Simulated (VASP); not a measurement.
CuCl (strained zincblende): a PBE single-point calculation in VASP

INCAR

```
SIGMA = 0.02
IBRION = -1
EDIFF = 1E-7
NSW = 0
ISMEAR = -1
NBANDS = 16
PREC = Accurate
LASPH = .TRUE.
NELM = 120
LREAL = .FALSE.
ENCUT = 520
ISIF = 2
LCHARG = .FALSE.
GGA = PE
LWAVE = .FALSE.
```

KPOINTS

```
KPOINTS created by Atomic Simulation Environment
0
Gamma
8 8 8
0 0 0
```

KPOINTS_OPT

```
special points
6
Reciprocal
0.0000000000 0.0000000000 0.0000000000 1
-0.5000000000 -0.5000000000 0.0000000000 1
-0.3750000000 -0.3750000000 0.2500000000 1
-0.3750000000 0.0000000000 0.3750000000 1
0.0000000000 0.0000000000 0.5000000000 1
-0.5000000000 -0.2500000000 0.2500000000 1
```

POSCAR

```
Cu Cl
 1.0000000000000000
     0.0000000000000000    2.7626012521000001    2.6787561836000000
     2.7626012521000001    0.0000000000000000    2.6787561836000000
     2.7626012521000001    2.7626012521000001    0.0000000000000000
 Cu  Cl
   1   1
Cartesian
  0.0000000000000000  0.0000000000000000  0.0000000000000000
  1.3813006260499998  1.3813006260499998  1.3393780918000000
```

VASP ran with the recommended PBE PAW datasets (18 valence electrons in the cell).

Command

```
mpirun -np 1 vasp_std
```

OSZICAR

```
N       E                     dE             d eps       ncg     rms          rms(c)
DAV:   1     0.114155959831E+03    0.11416E+03   -0.84948E+03  1912   0.135E+03
DAV:   2     0.274688779447E+01   -0.11141E+03   -0.10131E+03  2064   0.259E+02
DAV:   3    -0.630319763801E+01   -0.90501E+01   -0.89260E+01  2496   0.766E+01
DAV:   4    -0.652987626023E+01   -0.22668E+00   -0.22649E+00  2224   0.120E+01
DAV:   5    -0.653894836069E+01   -0.90721E-02   -0.90712E-02  2752   0.260E+00    0.503E+00
DAV:   6    -0.640977819565E+01    0.12917E+00   -0.12818E+00  2328   0.299E+01    0.297E+00
DAV:   7    -0.634061338155E+01    0.69165E-01   -0.42037E-01  2048   0.165E+01    0.179E+00
DAV:   8    -0.633894951412E+01    0.16639E-02   -0.12045E-02  3096   0.118E+00    0.668E-01
DAV:   9    -0.633897075910E+01   -0.21245E-04   -0.27285E-03  2728   0.126E+00    0.631E-02
DAV:  10    -0.633902320929E+01   -0.52450E-04   -0.38595E-04  3032   0.380E-01    0.304E-02
DAV:  11    -0.633907843889E+01   -0.55230E-04   -0.92596E-05  2304   0.103E-01    0.114E-02
DAV:  12    -0.633907723027E+01    0.12086E-05   -0.38446E-06  2952   0.285E-02    0.681E-03
DAV:  13    -0.633907749183E+01   -0.26156E-06   -0.13877E-06  2912   0.148E-02    0.311E-03
DAV:  14    -0.633907752405E+01   -0.32215E-07   -0.91895E-08  2064   0.710E-03
   1 F= -.63390775E+01 E0= -.63390775E+01  d E =-.219739E-07
       N       E                     dE             ncg
DAV:   1     0.240582158863E+04   -0.27027E+04      200
DAV:   2     0.177200091153E+04   -0.63382E+03      208
DAV:   3     0.171927852385E+04   -0.52722E+02      216
DAV:   4     0.171794461859E+04   -0.13339E+01      248
DAV:   5     0.171790586738E+04   -0.38751E-01      256
DAV:   6     0.171790428047E+04   -0.15869E-02      272
DAV:   7     0.171790424945E+04   -0.31019E-04      256
DAV:   8     0.171790424711E+04   -0.23437E-05      232
DAV:   9     0.171790424710E+04   -0.59574E-08      168
```

From OUTCAR

```
k-points           NKPTS =     59   k-points in BZ     NKDIM =     59   number of bands    NBANDS=     16

   NELECT =      18.0000    total number of electrons

   dimension x,y,z NGX =    30 NGY =   30 NGZ =   30
   dimension x,y,z NGXF=    60 NGYF=   60 NGZF=   60

  energy-cutoff  :      520.00
  volume of cell :       40.89
      direct lattice vectors                 reciprocal lattice vectors
     0.000000000  2.762601252  2.678756184    -0.180988841  0.180988841  0.186653792
     2.762601252  0.000000000  2.678756184     0.180988841 -0.180988841  0.186653792
     2.762601252  2.762601252  0.000000000     0.180988841  0.180988841 -0.186653792

 k-points in reciprocal lattice and weights: KPOINTS created by Atomic Simulation Env
   0.00000000  0.00000000  0.00000000       0.002
   0.12500000 -0.00000000  0.00000000       0.016
   0.25000000 -0.00000000  0.00000000       0.016
   0.37500000 -0.00000000  0.00000000       0.016
   0.50000000 -0.00000000  0.00000000       0.008
   0.12500000  0.12500000  0.00000000       0.004
   0.25000000  0.12500000  0.00000000       0.016
   0.37500000  0.12500000  0.00000000       0.016
   ...

 E-fermi :   3.8456

 k-point     1 :       0.0000    0.0000    0.0000
  band No.  band energies     occupation
      1     -13.2869      2.00000
      2      -1.2250      2.00000
      3      -1.2250      2.00000
      4      -1.1793      2.00000
      5       2.1885      2.00000
      6       2.2232      2.00000
      7       3.5725      2.00000
      8       3.5725      2.00000
      9       3.6071      1.99999
     10       4.0746      0.00002
     11      10.3305      0.00000
     12      10.3305      0.00000
     13      10.3763      0.00000
     14      15.0481      0.00000
     15      15.4322      0.00000
     16      16.0992      0.00000

 k-point     2 :       0.1250   -0.0000    0.0000
  band No.  band energies     occupation
      1     -13.2303      2.00000
      2      -1.5061      2.00000
      3      -1.2274      2.00000
      4      -1.1857      2.00000
      5       2.1827      2.00000
      6       2.2130      2.00000
      7       3.2352      2.00000
      8       3.5075      2.00000
      9       3.5293      2.00000
     10       4.7222      0.00000
     11       9.9778      0.00000
     12      10.5084      0.00000
     13      10.5680      0.00000
     14      14.5638      0.00000
     15      14.8644      0.00000
     16      16.6045      0.00000

 k-point     3 :       0.2500   -0.0000    0.0000
  band No.  band energies     occupation
      1     -13.0887      2.00000
      2      -2.1194      2.00000
      3      -1.2356      2.00000
      4      -1.1699      2.00000
      5       2.1903      2.00000
      6       2.2074      2.00000
      7       2.8056      2.00000
      8       3.3422      2.00000
      9       3.3591      2.00000
     10       5.7074      0.00000
     11       9.5988      0.00000
     12      10.7499      0.00000
     13      10.9152      0.00000
     14      14.4366      0.00000
     15      14.5498      0.00000
     16      15.8136      0.00000

 k-point     4 :       0.3750   -0.0000    0.0000
  band No.  band energies     occupation
      1     -12.9394      2.00000
      2      -2.6503      2.00000
      3      -1.2472      2.00000
      4      -1.1565      2.00000
      5       2.2384      2.00000
      6       2.2393      2.00000
      7       2.4580      2.00000
      8       3.1514      2.00000
      9       3.1671      2.00000
     10       6.3006      0.00000
     11       9.8918      0.00000
     12      10.7032      0.00000
     13      10.9660      0.00000
     14      15.2104      0.00000
     15      15.4526      0.00000
     16      15.5305      0.00000

 k-point     5 :       0.5000   -0.0000    0.0000
  band No.  band energies     occupation
      1     -12.8751      2.00000
      2      -2.8550      2.00000
      3      -1.2530      2.00000
      4      -1.1519      2.00000
      5       2.2658      2.00000
      6       2.2787      2.00000
      7       2.3250      2.00000
      8       3.0572      2.00000
      9       3.0746      2.00000
     10       6.4275      0.00000
     11      10.2513      0.00000
     12      10.6265      0.00000
     13      10.9062      0.00000
     14      15.3866      0.00000
     15      16.4534      0.00000
     16      16.6574      0.00000

 k-point     6 :       0.1250    0.1250    0.0000
  band No.  band energies     occupation
      1     -13.2085      2.00000
      2      -1.5159      2.00000
      3      -1.2557      2.00000
      4      -1.2557      2.00000
      5       2.1739      2.00000
      6       2.2166      2.00000
      7       3.3154      2.00000
      8       3.4035      2.00000
      9       3.4035      2.00000
     10       4.9648      0.00000
     11       9.6499      0.00000
     12      10.6945      0.00000
     13      10.6945      0.00000
     14      13.9549      0.00000
     15      15.1988      0.00000
     16      17.4346      0.00000

 k-point     7 :       0.2500    0.1250    0.0000
  band No.  band energies     occupation
      1     -13.0931      2.00000
      2      -1.9796      2.00000
      3      -1.2806      2.00000
      4      -1.2552      2.00000
      5       2.1385      2.00000
      6       2.2427      2.00000
      7       2.9517      2.00000
      8       3.2230      2.00000
      9       3.3256      2.00000
     10       5.8304      0.00000
     11       9.1935      0.00000
     12      10.9298      0.00000
     13      11.0581      0.00000
     14      13.3587      0.00000
     15      15.2254      0.00000
     16      17.1817      0.00000

 k-point     8 :       0.3750    0.1250    0.0000
  band No.  band energies     occupation
      1     -12.9456      2.00000
      2      -2.4779      2.00000
      3      -1.2904      2.00000
      4      -1.2844      2.00000
      5       2.1554      2.00000
      6       2.2787      2.00000
      7       2.5493      2.00000
      8       3.0480      2.00000
      9       3.1591      2.00000
     10       6.6044      0.00000
     11       9.3336      0.00000
     12      10.7194      0.00000
     13      11.1270      0.00000
     14      14.0579      0.00000
     15      15.9412      0.00000
     16      16.6238      0.00000

 k-point     9 :       0.5000    0.1250    0.0000
  band No.  band energies     occupation
      1     -12.8541      2.00000
      2      -2.7442      2.00000
      3      -1.3365      2.00000
      4      -1.2783      2.00000
      5       2.1899      2.00000
      6       2.2839      2.00000
      7       2.3530      2.00000
      8       2.9817      2.00000
      9       2.9886      2.00000
     10       6.8781      0.00000
     11       9.6794      0.00000
     12      10.8345      0.00000
     13      10.9900      0.00000
     14      15.0458      0.00000
     15      16.6503      0.00000
     16      16.8107      0.00000

 k-point    10 :      -0.3750    0.1250    0.0000
  band No.  band energies     occupation
      1     -12.8787      2.00000
      2      -2.6692      2.00000
      3      -1.3631      2.00000
      4      -1.2483      2.00000
      5       2.2128      2.00000
      6       2.2245      2.00000
      7       2.4020      2.00000
      8       2.9213      2.00000
      9       3.1127      2.00000
     10       6.8575      0.00000
     11       9.7087      0.00000
     12      10.7155      0.00000
     13      10.9507      0.00000
     14      15.0996      0.00000
     15      16.0319      0.00000
     16      16.7414      0.00000

 k-point    11 :      -0.2500    0.1250    0.0000
  band No.  band energies     occupation
      1     -13.0030      2.00000
      2      -2.2982      2.00000
      3      -1.3340      2.00000
      4      -1.2190      2.00000
      5       2.1479      2.00000
      6       2.2519      2.00000
      7       2.6451      2.00000
      8       3.0243      2.00000
      9       3.3171      2.00000
     10       6.3941      0.00000
     11       9.6040      0.00000
     12      10.5075      0.00000
     13      10.9677      0.00000
     14      13.8257      0.00000
     15      15.5045      0.00000
     16      16.9978      0.00000

 k-point    12 :      -0.1250    0.1250    0.0000
  band No.  band energies     occupation
      1     -13.1475      2.00000
      2      -1.8239      2.00000
      3      -1.2517      2.00000
      4      -1.2109      2.00000
      5       2.1454      2.00000
      6       2.2329      2.00000
      7       3.0251      2.00000
      8       3.2404      2.00000
      9       3.4753      2.00000
     10       5.4390      0.00000
     11       9.7161      0.00000
     12      10.6786      0.00000
     13      10.7240      0.00000
     14      13.7457      0.00000
     15      14.7948      0.00000
     16      17.6929      0.00000

 ...

  Total       -0.3020050     -0.3020050     -0.2006343      0.0000000      0.0000000      0.0000000
  in kB      -11.8338227    -11.8338227     -7.8616957      0.0000000      0.0000000      0.0000000
  external PRESSURE =     -10.5097803 kB  Pullay stress =       0.0000000 kB

 POSITION                                       TOTAL-FORCE (eV/Angst)
 -----------------------------------------------------------------------------------
      0.00000      0.00000      0.00000        -0.000000     -0.000000     -0.000000
      1.38130      1.38130      1.33938         0.000000      0.000000      0.000000
 -----------------------------------------------------------------------------------
    total drift:                               -0.000002     -0.000002      0.000000

  FREE ENERGIE OF THE ION-ELECTRON SYSTEM (eV)
  ---------------------------------------------------
  free  energy   TOTEN  =        -6.3390775240 eV

  energy  without entropy=       -6.3390775021  energy(sigma->0) =       -6.33907751
```

```json
{
  "gap between bands v and c": "0.47 eV",
  "least direct gap": "0.47 eV",
  "pressure": "-1.1 GPa"
}
```

Band v is the last that the valence electrons fill when counted band by band, and c is the next.

The run took about 76 s on one core of a shared host (Intel Xeon Platinum 8488C) and held 0.2 GiB at most.
